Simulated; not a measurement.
All numbers below come from DFT PBE, scalar-relativistic, plane waves, PAW. Several structures of GaS2 were relaxed, and the powder pattern of one of them was computed from 10° to 70° in 2θ (λ = 1.5406 Å; lines under 1 % are left out).

Cu Kα1 powder pattern (kinematic, no thermal factors).
2θ (°) (relative intensity): 12.27 (100), 30.79 (6), 33.25 (47), 39.85 (43), 49.19 (22), 50.61 (4), 54.74 (14), 56.33 (11), 60.41 (6), 64.59 (3), 65.58 (6), 69.82 (8)

Task: Which structure gives it?
A.

```cif
data_structure
_symmetry_space_group_name_H-M 'I4/mcm'
_symmetry_Int_Tables_number 140
_cell_length_a 5.8911
_cell_length_b 5.8911
_cell_length_c 6.8148
_cell_angle_alpha 90.000
_cell_angle_beta 90.000
_cell_angle_gamma 90.000
_cell_volume 236.51
loop_
_atom_site_label
_atom_site_type_symbol
_atom_site_symmetry_multiplicity
_atom_site_Wyckoff_symbol
_atom_site_fract_x
_atom_site_fract_y
_atom_site_fract_z
_atom_site_occupancy
Ga1 Ga 4 a 0.00000 0.00000 0.25000 1
S1 S 8 h 0.12185 0.62185 0.00000 1
```

B.

```cif
data_structure
_symmetry_space_group_name_H-M 'P-3m1'
_symmetry_Int_Tables_number 164
_cell_length_a 3.3509
_cell_length_b 3.3509
_cell_length_c 7.2089
_cell_angle_alpha 90.000
_cell_angle_beta 90.000
_cell_angle_gamma 120.000
_cell_volume 70.10
loop_
_atom_site_label
_atom_site_type_symbol
_atom_site_symmetry_multiplicity
_atom_site_Wyckoff_symbol
_atom_site_fract_x
_atom_site_fract_y
_atom_site_fract_z
_atom_site_occupancy
Ga1 Ga 1 a 0.00000 0.00000 0.00000 1
S1 S 2 d 0.33333 0.66667 0.20832 1
```

C.

```cif
data_structure
_symmetry_space_group_name_H-M 'P4/mmm'
_symmetry_Int_Tables_number 123
_cell_length_a 4.0481
_cell_length_b 4.0481
_cell_length_c 3.5147
_cell_angle_alpha 90.000
_cell_angle_beta 90.000
_cell_angle_gamma 90.000
_cell_volume 57.59
loop_
_atom_site_label
_atom_site_type_symbol
_atom_site_symmetry_multiplicity
_atom_site_Wyckoff_symbol
_atom_site_fract_x
_atom_site_fract_y
_atom_site_fract_z
_atom_site_occupancy
Ga1 Ga 1 a 0.00000 0.00000 0.00000 1
S1 S 2 e 0.50000 0.00000 0.50000 1
```

Result: B. Its strongest line, at 2θ = 12.27°, has d = λ/(2 sin θ) = 7.209 Å and is the (0 0 1) reflection of the conventional P-3m1 cell with a = 3.351 Å, c = 7.209 Å. The others have their strongest lines at 34.0° (A); 40.6° (C).

The cells needn't be stable.
